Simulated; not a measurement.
# BaCr2As2: the cost of one run

Computed with an electronic-structure code (DFT PBE, scalar-relativistic, plane waves, PAW, unless a step's input says otherwise).

## Step 1: The system as given

Symmetry: I4/mmm, No. 139, tetragonal system. The conventional cell has a = 4.108 Å, b = 4.108 Å, c = 13.010 Å, α = 90.00°, β = 90.00°, γ = 90.00°. Ba (site symmetry 4/mmm) is surrounded by 8 As at 3.48 Å and 8 Cr at 3.85 Å. Cr (site symmetry -4m2) has 4 As at 2.45 Å as nearest neighbours. As (site symmetry 4mm) has 4 Cr at 2.45 Å and 4 Ba at 3.48 Å as nearest neighbours.

Structure file:

```
Ba Cr As
1.0
    -2.05399    2.05399    6.50520
     2.05399   -2.05399    6.50520
     2.05399    2.05399   -6.50520
Ba Cr As
1 2 2
Cartesian
  0.0000 0.0000 0.0000
  0.0000 2.0540 3.2526
  2.0540 0.0000 3.2526
  0.0000 0.0000 4.5884
  0.0000 0.0000 8.4220
```

This cell comes from an earlier session at PBE: 21.956 Å³/atom at 0.00 GPa, on a 14×14×14 mesh.

## Step 2: Antiferromagnetic, in the cell as typed

File input.yaml:

```yaml
crystal:
  lattice:
    - [-2.0539873664, 2.0539873664, 6.5051955324]
    - [2.0539873664, -2.0539873664, 6.5051955324]
    - [2.0539873664, 2.0539873664, -6.5051955324]
  atoms:
    - { symbol: Ba, position: [0.0, 0.0, 0.0] }
    - { symbol: Cr, position: [0.75, 0.25, 0.5], spin: 2.0 }
    - { symbol: Cr, position: [0.25, 0.75, 0.5], spin: -2.0 }
    - { symbol: As, position: [0.3526693458, 0.3526693458, 0.0] }
    - { symbol: As, position: [0.6473306542, 0.6473306542, 0.0] }
basis:
  ecutwfc: 420
  ecutrho_ratio: 4
kpoints:
  mp_grid: { grid: [14, 14, 14] }
hamiltonian:
  xc: pbe
scf:
  occupations: { method: gaussian, width: 0.05 }
  lower_state_search: "off"
output:
  forces: true
  stress: true
  eigenvalues: true
  populations: true
magnetization:
  spin_polarized: true
```

The run is started by

```
$ dft run input.yaml --threads 2 --pin off --max-ram 5120MiB --backend cpu --events-out ev --progress --plain --runs-dir out
```

What time and memory should one allow on 2 threads of Intel Xeon Platinum 8375C at 2.90GHz (Ice Lake), shared host?

About 2.6 min, with a peak of 1.7 GiB.
